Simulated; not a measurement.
The calculation used DFT PBE, scalar-relativistic, plane waves, PAW. All cells share a 420 eV cutoff and Γ-centred k meshes spaced at most about 0.3 Å⁻¹ (about 0.25 or finer for metals, 2π included). No spin polarisation in the final relaxations.

Temperature and zero-point effects are left out. All come from trial cells, and lower structures may exist.

Question: These unrelaxed guesses for MgCdSe are each relaxed within their symmetry. Order them by the energy at which they end, lowest first.
A.

Space group P-6m2 (No. 187). a = 4.228 Å, b = 4.228 Å, c = 4.224 Å, α = 90.00°, β = 90.00°, γ = 120.00°
```csv
atom,site,symmetry,x,y,z
Mg,1f,-6m2,0.6667,0.3333,0.5000
Cd,1c,-6m2,0.3333,0.6667,0.0000
Se,1a,-6m2,0.0000,0.0000,0.0000
```

B.

Space group Cmmm (No. 65). a = 4.304 Å, b = 8.096 Å, c = 4.483 Å, α = 90.00°, β = 90.00°, γ = 90.00°
| atom | site | symmetry | x | y | z |
| --- | --- | --- | --- | --- | --- |
| Mg | 2a | mmm | 0.0000 | 0.0000 | 0.0000 |
| Cd | 2d | mmm | 0.0000 | 0.0000 | 0.5000 |
| Se | 2b | mmm | 0.5000 | 0.0000 | 0.0000 |

C.

Space group P4/mmm (No. 123). a = 3.845 Å, b = 3.845 Å, c = 4.663 Å, α = 90.00°, β = 90.00°, γ = 90.00°
| atom | site | symmetry | x | y | z |
| --- | --- | --- | --- | --- | --- |
| Mg | 1d | 4/mmm | 0.5000 | 0.5000 | 0.5000 |
| Cd | 1c | 4/mmm | 0.5000 | 0.5000 | 0.0000 |
| Se | 1a | 4/mmm | 0.0000 | 0.0000 | 0.0000 |

D.

Space group P6_3/mmc (No. 194). a = 4.186 Å, b = 4.186 Å, c = 9.224 Å, α = 90.00°, β = 90.00°, γ = 120.00°
```csv
atom,site,symmetry,x,y,z
Mg,2a,-3m.,0.0000,0.0000,0.5000
Cd,2d,-6m2,0.3333,0.6667,0.7500
Se,2c,-6m2,0.6667,0.3333,0.7500
```

Answer: B (ends in P4/mmm, 0 meV/atom), D (ends in P6_3/mmc, 279 meV/atom), A (ends in P-6m2, 0.36 eV/atom), C (ends in P4/mmm, 0.53 eV/atom).

Cells relaxed within their symmetry can be saddle points. Some candidate types were left out of the draw beforehand, so a known form may be missing.

Cost: 4 of the runs behind this (PBE cell relaxation; inputs of 3 to 6 atoms) took 63 s to 2.2 min of wall time each, on one thread of Arm Neoverse V1. Launch command: `dft run input.yaml --threads 1 --pin off --max-ram 2560MiB --backend cpu --events-out ev --progress --plain --runs-dir out`. The hosts were shared with other jobs. The program was a development build.
